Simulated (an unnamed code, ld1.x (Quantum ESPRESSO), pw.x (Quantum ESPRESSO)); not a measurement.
# From atom to crystal: PAW potential for Zr

zirconium, PAW, made with ld1.x (Quantum ESPRESSO) 7.5 (PBE, scalar-relativistic). Core [Ar] 3d10, reference 4s2 4p6 4d2 5s2 5p0. Waves: 4s (bound): rcut 1.80, rcutus 1.95 bohr; 5s (bound): rcut 1.80, rcutus 1.95 bohr; 4p (bound): rcut 1.80, rcutus 2.15 bohr; 5p (bound, empty): rcut 1.80, rcutus 2.15 bohr; 4d (bound): rcut 2.15, rcutus 3.00 bohr; 4d channel at 0.1 Ry: rcut 2.15, rcutus 3.00 bohr. Local part: all-electron potential smoothed inside 2.40 bohr (lloc = -2). Core correction: Bessel-smoothed model core, default radius (core density twice the valence density). Augmentation charge: BESSEL, radius 1.75 bohr.

Atomic tests: cutoffs needed: 21 Ry and 30 Ry (the cutoffs (Ry, on a coarse ladder) from which the occupation-weighted sum of valence levels, in a spherical-Bessel basis at the reference potential, stays within 10 and 1 mRy of its value at 400 Ry); ghost test: no extra level below or beside the all-electron valence levels (s, p, d, f tested) (spherical-Bessel basis up to 400 Ry, 20 bohr box); largest excitation error: -33 meV (all-electron minus pseudo) for 4s2 4p5 4d2 5s2 5p0, out of 7 test configurations.

Crystal test: fcc Zr in pw.x 7.5, no spin, 13³ k-points, Fermi–Dirac smearing 0.01 Ry, cutoffs 40/320 Ry. The reference is all-electron LAPW (unnamed code) with the same functional, mesh and smearing; V0 and B0 come from Birch–Murnaghan fits to the pressures at five volumes. Errors are pseudo minus all-electron; Δ is the rms difference of the E(V) curves that follow from these fits, minima aligned, over ±6 % about the mean V0. Mesh and smearing are coarse, so the numbers serve the comparison and aren't converged zero-temperature values; the lattice is a test structure that the element need not adopt.

```json
{"V (Å³/atom)": "22.068", "P all-electron (GPa)": "5.32", "P pseudo (GPa)": "6.59"}
{"V (Å³/atom)": "22.648", "P all-electron (GPa)": "2.68", "P pseudo (GPa)": "3.85"}
{"V (Å³/atom)": "23.229", "P all-electron (GPa)": "0.31", "P pseudo (GPa)": "1.37"}
{"V (Å³/atom)": "23.810", "P all-electron (GPa)": "-1.83", "P pseudo (GPa)": "-0.86"}
{"V (Å³/atom)": "24.390", "P all-electron (GPa)": "-3.75", "P pseudo (GPa)": "-2.87"}
```

All-electron: a0 = 4.534 Å (V0 = 23.31 Å³/atom), B0 = 89.0 GPa.

Pseudopotential: mean pressure error (GPa): +1.07; a0 (Å): 4.552; a0 error (%): +0.38; B0 error (%): +0.8; Δ (meV/atom): 5.3.

Task: At the middle volume, how do free energy and pressure move when the wave cutoff is lowered (ecutrho held at 320 Ry)?

Result:

```csv
cutoff (Ry),shift of F (meV/atom),shift of P (GPa)
18,+433.1,-5.98
24,+94.9,-2.88
32,+3.9,+0.04
```

The run at the middle volume (84 k-points, 9 iterations) took about 15 s on one core of a shared host (Neoverse-V1, 32 threads, 247 GiB, load 17).
